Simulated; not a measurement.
Calculated with an electronic-structure code: NaSb, settings compared

input.yaml:

```yaml
crystal:
  lattice:
    - [0.0, 3.693131, 3.693131]
    - [3.693131, 0.0, 3.693131]
    - [3.693131, 3.693131, 0.0]
  atoms:
    - { symbol: Sb, position: [0.5, 0.5, 0.5] }
    - { symbol: Sb, position: [0.75, 0.75, 0.75] }
    - { symbol: Na, position: [0.0, 0.0, 0.0] }
    - { symbol: Na, position: [0.25, 0.25, 0.25] }
  symmetry: { tolerance: 0.0003 }
kpoints:
  mp_grid: { grid: [4, 4, 4], shift: [0, 0, 0] }
magnetization:
  spin_polarized: false
scf:
  occupations: { method: fermi_dirac }
hamiltonian:
  pseudopotentials: { kind: paw }
  xc: pbe
basis:
  ecutwfc: 420
output:
  forces: true
  stress: true
  eigenvalues: true
```

The command:

```bash
dft run input.yaml --threads 1 --pin off --max-ram 2560MiB --backend cpu --events-out ev --progress --plain --runs-dir out
```

Origin of the cell: a known structure type with other elements, at an estimated volume, so it need not be a known compound.

The smearing width isn't typed, so it takes its default of 0.1 eV.

Output of this run (shortened):

```
Pseudopotentials: kind: paw
Pseudopotential: Sb, paw, valence charge 15, recommended cutoff 420 eV (normal), Sb.paw
Pseudopotential: Na, paw, valence charge 9, recommended cutoff 420 eV (normal), Na.paw
Functional definition: PBE
  exchange = pbe_x(kappa = kappa, mu = beta*pi^2/3)
  correlation = pbe_c(beta = beta)
Crystal: 4 atoms, lattice volume = 100.743 Å³
Basis set: ecut = 420 eV, 1989 PW (Γ), exchange–correlation on 72×72×72 points (8 copies of the dense FFT grid, shifted against one another)
Bands: 29, of which v1, the nominal top of the filled ones, is band 24 counted from 1 (23 counted from 0)
Symmetry: 48 space group operations
Space group: Fd-3m (ITA 227), of the structure as read, at distance tolerance 1.4e-3 Å
k-points: 8 of 64
[… 4 lines left out …]
Initial density: superposition of atomic densities (neutral atoms: chi_scale 0, normalization atom), corrected by the library's trained network
Functional: x = pbe(κ = 0.804, μ = 0.219515), c = pbe(β = 0.066725)
SCF iter   1: F=—  HF=-15942.175594 eV  Δρ=1.51e-3  dr2=1.72e-3
SCF iter   2: F=—  HF=-15942.173688 eV  Δρ=1.01e-3  dr2=6.66e-4
SCF iter   3: F=—  HF=-15942.174112 eV  Δρ=3.46e-4  dr2=9.87e-5
SCF iter   4: F=—  HF=-15942.174160 eV  Δρ=1.51e-4  dr2=1.41e-5
SCF iter   5: F=—  HF=-15942.174156 eV  Δρ=1.83e-5  dr2=4.50e-7
SCF iter   6: F=—  HF=-15942.174156 eV  Δρ=1.17e-5  dr2=1.54e-7
SCF iter   7: F=-15942.174156 eV  HF=-15942.174156 eV  Δρ=3.17e-6  dr2=1.53e-8
SCF 1 converged in 7 iterations: F = -15942.174156 eV  dr2 = 1.53e-8
SCF converged after 7 iterations
Free energy (F): -15942.174156 eV
Harris-Foulkes:  -15942.174156 eV  (|F-HF|=6.52e-9)
Internal energy: -15942.112715 eV  (E = F + TS)
E sigma→0 (E₀):  -15942.143436 eV
Entropy (-TS):   -0.061441 eV (-15.360 meV/atom)
Fermi energy:    8.221733 eV
--- Per-component energies (eV) ---
  E_band       = -756.055451
  E_kinetic    = 658.109656
  E_local      = -5618.732315  (includes V_loc(G=0)·N_el)
  E_nonlocal   = 954.097847
  E_hartree    = 2305.674547
  E_xc         = -356.277405
  E_vxc        = -294.563450  (∫ρ·V_xc dr)
  E_paw        = -9675.761154  (= ΣΔE_a)
  E_vpaw       = -1066.318008  (= ΣTr[D̂ρ^β])
  E_aug_tail   = -0.000071  (compensation charges beyond the density's cutoff)
  E_ewald      = -4209.223821
  E_smearing   = -0.061441  (= −TS)
  Σ components = -15942.174156   (vs F -15942.174156, Δ=0.00e0)
--- Forces (eV/Å), atoms counted from 1 ---
  atom   1  Sb    -0.000000    -0.000000    -0.000000
  atom   2  Sb    -0.000000    -0.000000    -0.000000
  atom   3  Na     0.000000    -0.000000     0.000000
  atom   4  Na     0.000000    -0.000000     0.000000
  max |Σ_I F_I| component: 5.38e-17 eV/Å
--- Stress (GPa, compression-positive) ---
        4.491693       0.000000       0.000000
        0.000000       4.491693      -0.000000
       -0.000000       0.000000       4.491693
  P = ⅓ Tr σ = 4.4917 GPa (44.917 kbar)
```

The same input was run again with these changes:

1. `hamiltonian.dispersion` default → d3bj
2. `hamiltonian.xc` pbe → pbesol
3. `scf.occupations.width` default → 0.3; `hamiltonian.xc` pbe → lc_wpbe
4. `scf.lower_state_search` default → light

| run | end | SCF iterations | P (GPa) | max force component (eV/Å) | moment (μB) | ΔE(σ→0) (meV/atom) |
| --- | --- | --- | --- | --- | --- | --- |
| base | converged | 7 | 4.49 | 0.000 | – | 0 |
| 1 | converged | 7 | 2.16 | 0.000 | – | – |
| 2 | converged | 6 | 2.88 | 0.000 | – | – |
| 3 | converged | 25 | 2.19 | 0.000 | – | – |
| 4 | converged | 7 | 4.49 | 0.000 | – | 0.00 |

Energies are compared only where functional, datasets, charge and starting cell are the same.

Not properties of the system: run 3 (too coarse or loose: `scf.occupations.width` = 0.3).

Caveats of the base run: no spin-orbit coupling, though heavy elements are present; the k mesh is coarse if the cell is a metal.

Run 3: the exchange threshold is loose for a stress; wide smearing.

Time of the base run: 0.79 s of wall time on 1 CPU thread(s) of a shared host, from the program's own first density.
